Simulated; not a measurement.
**SbIrSe, a known structure type with other elements, at an estimated volume**

```
Ir Sb Se
1.0
     6.14152    0.00000    0.00000
     0.00000    6.14152    0.00000
     0.00000    0.00000    6.14152
Ir Sb Se
4 4 4
Cartesian
  6.1004 1.6042 0.0135
  0.0411 4.5374 3.0843
  3.1119 1.6042 3.0843
  3.0296 4.5374 0.0135
  2.3190 3.8544 2.3190
  3.8225 2.2871 5.3898
  0.7517 3.8544 5.3898
  5.3898 2.2871 2.3190
  3.8225 5.3579 3.8225
  2.3190 0.7837 0.7517
  5.3898 5.3579 0.7517
  0.7517 0.7837 3.8225
```

The numbers come from plane-wave PAW DFT: PBEsol, no spin polarisation, 420 eV, 6×6×6 Γ-centred k points, fermi-dirac occupations (width 0.1 eV). Nothing was relaxed.

**Electronic structure.** The gap is 0.77 eV, indirect (the least direct gap found is 1.31 eV).
**Stress.** The pressure is 6.8 GPa (compression positive), so with the atoms held at these fractions the cell would first expand; the forces are large, so a full relaxation may end otherwise.
**Charges.** Bader charges in e: Sb +0.85, Ir -0.51, Se -0.34. In the mean Sb gives up most and Ir takes most.
**Forces.** The largest is on Ir1 (and as large on other atoms): 2.69 eV/Å, components (1.18, -2.40, -0.22). It makes 128° with the line to a nearest neighbour, Sb6 at 2.50 Å.

Origin: a known structure type with other elements, at an estimated volume, so it need not be a known compound. Caveats: no spin-orbit coupling, which can shift this gap by tenths of an eV; atoms or cell far from equilibrium.

Cost: the run behind this (12 atoms in its input) took 6 min on one thread (processor not recorded). The program was a development build.
